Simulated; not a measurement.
**Gd on a Rb site + Rb on a Gd site in RbGdS2**

Computed with a plane-wave PAW code (scalar-relativistic, PAW set soft_2): PBE+U (Gd 6 eV), collinear spin, 420 eV cutoff, k-mesh 2×2×2.

The relaxed host crystal (Kohn–Sham gap 2.06 eV):

```
CELL_PARAMETERS angstrom
2.06648 1.19308 7.68485
-2.06648 1.19308 7.68485
0.00000 -2.38617 7.68485
ATOMIC_POSITIONS crystal
Rb 0.50000 0.50000 0.50000
Gd 0.00000 0.00000 0.00000
S 0.26872 0.26872 0.26872
S 0.73128 0.73128 0.73128
```

Supercell of 16 atoms, rows of the matrix [[0,-2,2],[2,-2,0],[1,-1,1]] times the cell vectors; Gd on a Rb site at (0.500, 0.500, 0.500); Rb on a Gd site at (-1.000, 1.000, 1.000) in fractions of the cell above. Atoms are relaxed at the host's cell, from a start shaken by 0.03 Å near the defect.

```
charge  moment of the cell (μB)  gap of the cell on the mesh (eV)           carriers
     0                    28.00                              1.42  none in the bands
```

On this mesh the host's own supercell has a gap of 2.05 eV.

At charge 0 the unpaired electrons sit on atoms with moments (μB): 4 Gd of 7.00.

Formation energy of the neutral defect: 1.69 eV; no atoms are exchanged with the outside, so it hangs on no chemical potential.

Relaxed cell at charge 0:

```
RbGdS2 Gd_Rb+Rb_Gd charge 0
1.0
     4.1330   -7.1585    0.0000
     8.2659    0.0000    0.0000
     4.1330   -2.3862    7.6849
Gd Rb S
4 4 8
Direct
  0.9983 0.4990 0.5034
  0.9998 0.9993 0.0016
  0.4989 0.5000 0.0015
  0.9997 0.4995 0.0016
  0.4994 0.5001 0.5005
  0.0000 0.9998 0.5004
  0.4996 0.0000 0.5008
  0.5003 0.0001 0.0001
  0.2290 0.7294 0.8122
  0.7669 0.6994 0.7673
  0.1993 0.2666 0.7678
  0.7668 0.2671 0.7668
  0.7699 0.2703 0.1896
  0.2332 0.3002 0.2338
  0.8000 0.7329 0.2344
  0.2332 0.7335 0.2333
```

Caveats: open f or d shells may hold a state above the lowest; semilocal functionals make gaps too small, which shifts levels too; small supercell, so energies and levels can be off by tenths of an eV; one random start near the defect, so other minima are possible.

Time and hardware: 4 of the runs behind this (inputs of 4 to 16 atoms) took 4.8 to 28 s of wall time each, on 8 threads of Intel Xeon 6975P-C (Granite Rapids). Among them: PBE+U single point (16 atoms), 5 s; PBE+U cell relaxation (4 atoms), 17 s; PBE+U relaxation (16 atoms), 28 s. Launch command: `dft run input.yaml --threads 8 --pin off --max-ram 14336MiB --backend cpu --events-out ev --progress --plain --runs-dir out`. The times give a sense of scale, and aren't a controlled comparison. The machines were shared, and the program was a development build.
